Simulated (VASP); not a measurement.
# Cr (P6_3/mmc) in VASP: notebook

One crystal, Cr, is run at these levels: PBEsol; tasks: single point, relaxation of cell and atoms.

Program: VASP 6.6.1. These are calculated values, not measurements. Logs are shortened: lines on timing, memory, paths and dates and some standing lists are left out, and cuts for length are marked.

## 1. The structure

It takes space group P6_3/mmc (No. 194, hexagonal). Conventional cell: a = 2.457 Å, b = 2.457 Å, c = 4.395 Å, α = 90.00°, β = 90.00°, γ = 120.00°. Cr (site symmetry -6m2) has 12 Cr at 2.46 to 2.62 Å as nearest neighbours.

The cell was built by a generator and needn't be a form met in nature.

## 2. Single point, PBEsol

INCAR

```
ALGO = Fast ; EDIFF = 1E-6
ENCUT = 520 ; GGA = PS
ISIF = 2 ; ISMEAR = 0
LASPH = T ; LCHARG = F
LREAL = F ; LWAVE = F
NBANDS = 19 ; NELM = 100
PREC = Accurate ; SIGMA = 0.1
```

KPOINTS

```
k-points
0
Gamma
  21 21 10
```

POSCAR

```
Cr
1.0
    2.4566663936     -0.0000002760      0.0000000000
   -1.2283329578      2.1275356435      0.0000000000
    0.0000000000      0.0000000000      4.3951464950
Cr
2
Direct
    0.0000000000      0.0000000000      0.0000000000
    0.3333333333      0.6666666667      0.5000000000
```

Potentials or basis: VASP PAW PBE potentials, release 64 (Cr_pv).

Command:

```bash
$ cat potpaw_PBE.64/Cr_pv/POTCAR > POTCAR
$ mpirun -np 1 vasp_std > vasp.out
```

OUTCAR:

```text
EDIFF = 1E-6
   ENCUT = 520
   GGA = PS
   ISIF = 2
   ISMEAR = 0
   LASPH = T
   LREAL = F
   NELM = 100
   PREC = Accurate

 ion  position               nearest neighbor table
   1  0.000  0.000  0.000-   2 2.62   2 2.62   2 2.62   2 2.62   2 2.62   2 2.62
   2  0.333  0.667  0.500-   1 2.62   1 2.62   1 2.62   1 2.62   1 2.62   1 2.62

  LATTYP: Found a hexagonal cell.
 ALAT       =     2.4566663936
 C/A-ratio  =     1.7890693284

  Lattice vectors:

 A1 = (   2.4566663936,  -0.0000002760,   0.0000000000)
 A2 = (  -1.2283329578,   2.1275356435,   0.0000000000)
 A3 = (   0.0000000000,   0.0000000000,   4.3951464950)

Analysis of symmetry for initial positions (statically):
=====================================================================
 Subroutine PRICEL returns:
 Original cell was already a primitive cell.

 Routine SETGRP: Setting up the symmetry group for a
 hexagonal supercell.

 Subroutine GETGRP returns: Found 24 space group operations
 (whereof 12 operations were pure point group operations)
 out of a pool of 24 trial point group operations.

The static configuration has the point symmetry D_3h.
 The point group associated with its full space group is D_6h.

Analysis of symmetry for dynamics (positions and initial velocities):
=====================================================================
 Subroutine PRICEL returns:
 Original cell was already a primitive cell.

 Routine SETGRP: Setting up the symmetry group for a
 hexagonal supercell.

 Subroutine GETGRP returns: Found 24 space group operations
 (whereof 12 operations were pure point group operations)
 out of a pool of 24 trial point group operations.

The dynamic configuration has the point symmetry D_3h.
 The point group associated with its full space group is D_6h.

 Subroutine INISYM returns: Found 24 space group operations
 (whereof 12 operations are pure point group operations),
 and found     1 'primitive' translations

----------------------------------------------------------------------------------------

                                     Primitive cell

  volume of cell :      22.9719

  direct lattice vectors                    reciprocal lattice vectors
     2.456666394 -0.000000276  0.000000000     0.407055703  0.235013658  0.000000000
    -1.228332958  2.127535643  0.000000000     0.000000053  0.470027408  0.000000000
     0.000000000  0.000000000  4.395146495     0.000000000  0.000000000  0.227523702

  length of vectors
     2.456666394  2.456666394  4.395146495     0.470027408  0.470027408  0.227523702

  position of ions in fractional coordinates (direct lattice)
     0.000000000  0.000000000  0.000000000
     0.333333333  0.666666667  0.500000000

  ion indices of the primitive-cell ions
   primitive index   ion index
                 1           1
                 2           2

----------------------------------------------------------------------------------------

 KPOINTS: k-points

Automatic generation of k-mesh.
 Grid dimensions read from file:
 generate k-points for:   21   21   10

 Generating k-lattice:

  Cartesian coordinates                     Fractional coordinates (reciprocal lattice)
     0.019383605  0.011191127  0.000000000     0.047619048 -0.000000000  0.000000000
     0.000000003  0.022382258  0.000000000     0.000000000  0.047619048  0.000000000
     0.000000000  0.000000000  0.022752370     0.000000000  0.000000000  0.100000000

  Length of vectors
     0.022382258  0.022382258  0.022752370

  Shift w.r.t. Gamma in fractional coordinates (k-lattice)
     0.000000000  0.000000000  0.000000000

 Subroutine IBZKPT returns following result:
 ===========================================

 Found    288 irreducible k-points:

 Following reciprocal coordinates:
            Coordinates               Weight
  0.000000  0.000000  0.000000      1.000000
  0.047619  0.000000  0.000000      6.000000
  0.095238  0.000000  0.000000      6.000000
  0.142857  0.000000  0.000000      6.000000
  0.190476  0.000000  0.000000      6.000000
  0.238095  0.000000  0.000000      6.000000
[... 16 lines left out ...]
  0.142857  0.095238  0.000000     12.000000
  0.190476  0.095238  0.000000     12.000000
 [... further k-points ...]
   k-points           NKPTS =    288   k-points in BZ     NKDIM =    288   number of bands    NBANDS=     19
   number of dos      NEDOS =    301   number of ions     NIONS =      2
   total plane-waves  NPLWV =  11664
   dimension x,y,z NGX =    18 NGY =   18 NGZ =   36
   dimension x,y,z NGXF=    36 NGYF=   36 NGZF=   72
   ions per type =               2
   NGX,Y,Z   is equivalent  to a cutoff of  12.18, 12.18, 13.62 a.u.
   NGXF,Y,Z  is equivalent  to a cutoff of  24.36, 24.36, 27.23 a.u.
 SYSTEM =  unknown system
   PREC   = accura    normal or accurate (medium, high low for compatibility)
   ISTART =      0    job   : 0-new  1-cont  2-samecut
   ICHARG =      2    charge: 1-file 2-atom 10-const
   ISPIN  =      1    spin polarized calculation?
   LNONCOLLINEAR =      F non collinear calculations
   LSORBIT =      F    spin-orbit coupling
   LASPH  =      T    aspherical Exc in radial PAW
   ENCUT  =  520.0 eV  38.22 Ry    6.18 a.u.   4.57  4.57  8.17*2*pi/ulx,y,z
   NELM   =    100;   NELMIN=  2; NELMDL= -5     # of ELM steps
   EDIFF  = 0.1E-05   stopping-criterion for ELM
   LREAL  =      F    real-space projection
   EDIFFG = 0.1E-04   stopping-criterion for IOM
   NSW    =      0    number of steps for IOM
   IBRION =     -1    ionic relax: 0-MD 1-quasi-New 2-CG
   NFREE  =      0    steps in history (QN), initial steepest desc. (CG)
   ISIF   =      2    stress and relaxation
   ISYM   =      2    0-nonsym 1-usesym 2-fastsym
   POTIM  = 0.5000    time-step for ionic-motion
   TEBEG  =    0.0;   TEEND  =   0.0 temperature during run
   PSTRESS=    0.0 pullay stress
   NELECT =      24.0000    total number of electrons
   NUPDOWN=      -1.0000    fix difference up-down
   EMIN   =  10.00;   EMAX   =-10.00  energy-range for DOS
   EFERMI =   0.00;   METHOD = LEGACY
   ISMEAR =     0;   SIGMA  =   0.10  broadening in eV -4-tet -1-fermi 0-gaus
   EFERMI_NEDOS =   21; number of points for ismear=-14 and -15
   IALGO  =     68    algorithm
   IMIX   =      4    mixing-type and parameters
     AMIX     =   0.40;   BMIX     =  1.00
     AMIX_MAG =   1.60;   BMIX_MAG =  1.00
  volume/ion in A,a.u.               =      11.49        77.51
  Fermi-wavevector in a.u.,A,eV,Ry     =   1.661166  3.139149 37.544918  2.759474
  Thomas-Fermi vector in A             =   2.748277
   LORBIT       =      0    0 simple, 1 ext, 2 COOP (PROOUT), +10 PAW based schemes
   GGA     = PS    functional components
   LHFCALC =     F    Hartree Fock is set to
   AEXX    =    0.0000 exact exchange contribution
   IVDW    =     0    specifies the selected vdW correction
   LEPSILON=     F    determine dielectric tensor
   LRPA    =     F    only Hartree local field effects (RPA)
 non-spin polarized calculation
 RMM-DIIS sequential band-by-band and
 Gauss-broadening in eV      SIGMA  =   0.10
  energy-cutoff  :      520.00
  volume of cell :       22.97
 maximum number of plane-waves:       636
   NGX =  9   NGY =  9   NGZ = 17

 number of electron      23.9999994 magnetization

 Free energy of the ion-electron system (eV)
  ---------------------------------------------------
  ext. energy  EPLUGINS =         0.00000000
  ---------------------------------------------------
  free energy    TOTEN  =       -19.65528971 eV

  energy without entropy =      -19.64058830  energy(sigma->0) =      -19.64793901

 E-fermi :  10.7295     XC(G=0): -13.8449

 val. band max:       10.7275119628   @ k =   0.2857   0.2857   0.1000
 cond. band min:      10.7313395755   @ k =   0.3333  -0.0000   0.2000
 fundamental gap:      0.0038276127
 Fermi energy:        10.7295438146

 k-point     1 :       0.0000    0.0000    0.0000
  band No.  band energies     occupation
      1     -32.4216      2.00000
      2     -31.6609      2.00000
      3     -31.4925      2.00000
      4     -31.4925      2.00000
      5     -31.4206      2.00000
      6     -31.4206      2.00000
[... 11 lines left out ...]
     18      13.0143      0.00000
     19      19.2287      0.00000

 k-point     2 :       0.0476    0.0000    0.0000
  band No.  band energies     occupation
      1     -32.4144      2.00000
      2     -31.6615      2.00000
      3     -31.5140      2.00000
      4     -31.4983      2.00000
      5     -31.4426      2.00000
      6     -31.4245      2.00000
[... 11 lines left out ...]
     18      13.2981      0.00000
     19      19.2252      0.00000

 k-point     3 :       0.0952    0.0000    0.0000
  band No.  band energies     occupation
      1     -32.3935      2.00000
      2     -31.6635      2.00000
      3     -31.5768      2.00000
      4     -31.5152      2.00000
      5     -31.5063      2.00000
      6     -31.4359      2.00000
[... 11 lines left out ...]
     18      13.9562      0.00000
     19      19.2243      0.00000

 k-point     4 :       0.1429    0.0000    0.0000
  band No.  band energies     occupation
      1     -32.3599      2.00000
      2     -31.6751      2.00000
      3     -31.6674      2.00000
      4     -31.6048      2.00000
      5     -31.5412      2.00000
      6     -31.4541      2.00000
[... 407 lines left out ...]
     18      15.2188      0.00000
     19      19.2371      0.00000

 k-point    23 :       0.1429    0.0952    0.0000
  band No.  band energies     occupation
      1     -32.2974      2.00000
      2     -31.8244      2.00000
      3     -31.7858      2.00000
      4     -31.6769      2.00000
      5     -31.5836      2.00000
      6     -31.5069      2.00000
[... 11 lines left out ...]
     18      16.0780      0.00000
     19      19.2718      0.00000

 k-point    24 :       0.1905    0.0952    0.0000
  band No.  band energies     occupation
      1     -32.2463      2.00000
      2     -31.9525      2.00000
      3     -31.9040      2.00000
      4     -31.6871      2.00000
      5     -31.6278      2.00000
      6     -31.5401      2.00000
[... 11 lines left out ...]
     18      17.0165      0.00000
     19      19.3452      0.00000

 [... further k-points ...]

------------------------ aborting loop because EDIFF is reached ----------------------------------------

  FORCE on cell =-STRESS in cart. coord.  units (eV):
  Direction    XX          YY          ZZ          XY          YZ          ZX
  --------------------------------------------------------------------------------------
  -------------------------------------------------------------------------------------
  Total       -0.0609180     -0.0609180     -0.0712282      0.0000000     -0.0000000      0.0000000
  in kB       -4.2487394     -4.2487394     -4.9678225      0.0000000     -0.0000000      0.0000000
  external PRESSURE =      -4.4884337 kB  Pullay stress =       0.0000000 kB

 VOLUME and BASIS-vectors are now :
 -----------------------------------------------------------------------------
  energy-cutoff  :      520.00
  volume of cell :       22.97
      direct lattice vectors                 reciprocal lattice vectors
     2.456666394 -0.000000276  0.000000000     0.407055703  0.235013658  0.000000000
    -1.228332958  2.127535643  0.000000000     0.000000053  0.470027408  0.000000000
     0.000000000  0.000000000  4.395146495     0.000000000  0.000000000  0.227523702

 POSITION                                       TOTAL-FORCE (eV/Angst)
 -----------------------------------------------------------------------------------
      0.00000      0.00000      0.00000        -0.000000     -0.000000      0.000000
      0.00000      1.41836      2.19757         0.000000      0.000000      0.000000
 -----------------------------------------------------------------------------------
    total drift:                                0.000000     -0.000000     -0.000000

  FREE ENERGIE OF THE ION-ELECTRON SYSTEM (eV)
  ---------------------------------------------------
  free  energy   TOTEN  =       -19.6552897116 eV

  energy  without entropy=      -19.6405883036  energy(sigma->0) =      -19.64793901
```

Wall time 73 s (1 thread of AMD EPYC 9R45 (Zen 5), shared host); peak memory 0.18 GiB.

What came out:

```
Free energy            : -19.6553 eV
Pressure               : -0.4 GPa
Band gap on the k mesh : none (metal or under the smearing width)
```

Levels at points of the mesh, in eV from the Fermi level:
| k point | band 8 | band 9 | band 10 | band 11 | band 12 | band 13 | band 14 | band 15 | band 16 | band 17 |
| --- | --- | --- | --- | --- | --- | --- | --- | --- | --- | --- |
| (0.00, 0.00, 0.00) | -4.20 | -1.27 | -0.38 | -0.38 | -0.21 | -0.03 | -0.03 | 1.11 | 1.11 | 2.28 |
| (0.00, 0.00, 0.50) | -5.72 | -1.67 | -1.67 | -0.35 | -0.35 | -0.35 | -0.35 | 1.87 | 1.87 | 1.87 |

Caveat: the PAW data sets were made with another functional, which shifts forces and pressure a little; the run has no spin polarisation. Spin polarisation is off, so any magnetic state and its effect on volume and gap are missing.

[end of part 1 of 2]
